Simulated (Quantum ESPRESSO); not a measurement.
A run of Quantum ESPRESSO 7.5:

File pw.in:

```
&CONTROL
  calculation = 'scf'
  prefix = 'pwscf'
  outdir = './tmp'
  pseudo_dir = './pseudo'
  tprnfor = .true.
  tstress = .true.
  disk_io = 'nowf'
/
&SYSTEM
  ibrav = 0
  nat = 2
  ntyp = 2
  ecutwfc = 55
  ecutrho = 440
  nbnd = 19
  occupations = 'smearing'
  smearing = 'gaussian'
  degauss = 0.00367493
/
&ELECTRONS
  conv_thr = 8d-08
  electron_maxstep = 100
  mixing_beta = 0.3
  mixing_ndim = 12
/
ATOMIC_SPECIES
Pr   140.9077 Pr.paw.z_13.atompaw.wentzcovitch.v1.2.upf
S     32.0600 s_pbe_v1.4.uspp.F.UPF
CELL_PARAMETERS angstrom
   1.4516468300    0.8381086900    4.6316655000
  -1.4516468300    0.8381086900    4.6316655000
   0.0000000000   -1.6762173800    4.6316655000
ATOMIC_POSITIONS crystal
Pr     0.5000000000    0.5000000000    0.5000000000
S      0.0000000000    0.0000000000    0.0000000000
K_POINTS automatic
3 3 3 0 0 0
HUBBARD {ortho-atomic}
U Pr-4f 1.0
```

Potentials or basis: SSSP 1.3 efficiency PBE.

Launch:

```console
$ OMP_NUM_THREADS=1 pw.x -in pw.in > pw.out
```

Hardware: 1 thread of Intel(R) Xeon(R) Processor @ 2.70GHz (shared host).

Question: How long does it take, and how much memory?

Answer: It took 50 s on 1 thread of Intel(R) Xeon(R) Processor @ 2.70GHz (shared host), peak memory 0.4 GiB. Counts: scf iterations 17, k pools 1, bands 19, k points 6, g dense 35651.
